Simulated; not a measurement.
# Na₂PbSe: rattling a relaxed structure

The cell was found from a structure generator's guess, not taken from experiment.

Theory: DFT PBE, scalar-relativistic, plane waves, PAW. Settings: cutoff 420 eV, Γ-centred mesh 10×10×6 on the computed 4-atom cell, Gaussian smearing of 0.10 eV; no spin polarisation.

The cell below (4 atoms, space group P4/mmm (No. 123)) is relaxed within its symmetry.

```
Na Pb Se
1.0
     3.96482    0.00000    0.00000
     0.00000    3.96482    0.00000
     0.00000    0.00000    6.45109
Na Pb Se
2 1 1
Cartesian
  0.0000 0.0000 1.8708
  0.0000 0.0000 4.5803
  1.9824 1.9824 0.0000
  1.9824 1.9824 3.2255
```

For the test a repeat of it with 8 atoms (edges 3.96, 3.96, 12.90 Å) was strained at random (σ = 1.5 % a component), the atoms were moved at random (σ = 0.15 Å), and all was relaxed again on a coarse 6×6×2 mesh (in the run’s order of axes) with 0.20 eV smearing, with no symmetry imposed.

These runs have no spin–orbit coupling, which can matter for Pb.

Task: Does it come back?

Result: It doesn't return. The energy falls by 12 meV/atom on that mesh, the volume changes by 3.2 %, and the end has space group Cm (No. 8) at a loose tolerance. Relaxed again on an 8×8×4 mesh with 0.10 eV smearing, the new structure lies 10 meV/atom below the first (mesh in the axes of the run's cell; the cell below is made exact in the group named). Space group Cm (No. 8), monoclinic, a = 5.628 Å, b = 5.612 Å, c = 13.286 Å, β = 91.1°. Na on its first site has 1 Na at 2.80 Å, 4 Se at 2.99–3.06 Å and 4 Pb at 3.32–3.33 Å; around Na on its second site lie 1 Na at 2.79 Å, 4 Se at 3.02–3.03 Å and 4 Pb at 3.32–3.33 Å; around Pb on its first site lie 1 Se at 2.90 Å and 8 Na at 3.32–3.50 Å; around Se on its first site lie 1 Pb at 2.90 Å, 7 Na at 2.99–3.28 Å and 1 Na at 3.46 Å; 4 more sites not described.

Space group Cm (No. 8). a = 5.628 Å, b = 5.612 Å, c = 13.286 Å, α = 90.00°, β = 91.08°, γ = 90.00°
```
atom  site  symmetry       x       y       z
  Na    2a         m  0.4855  0.5000  0.8526
  Na    2a         m  0.5063  0.5000  0.3529
  Na    2a         m  0.5202  0.5000  0.6423
  Na    2a         m  0.4986  0.5000  0.1428
  Pb    2a         m  0.0117  0.5000  0.4863
  Pb    2a         m  0.9924  0.5000  0.9866
  Se    2a         m  0.9886  0.5000  0.7686
  Se    2a         m  0.0030  0.5000  0.2681
```

Wall time of the runs, where recorded: PBE single point (8 atoms), 28 s; PBE cell relaxation (3 runs, 4 to 8 atoms), 2.7 to 14 min each. They ran on one thread of Arm Neoverse N1. Launch command: `dft run input.yaml --threads 1 --pin off --max-ram 2560MiB --backend cpu --events-out ev --progress --plain --runs-dir out`. Each time covers all that its run computed. The hosts were shared, and the program was a development build.
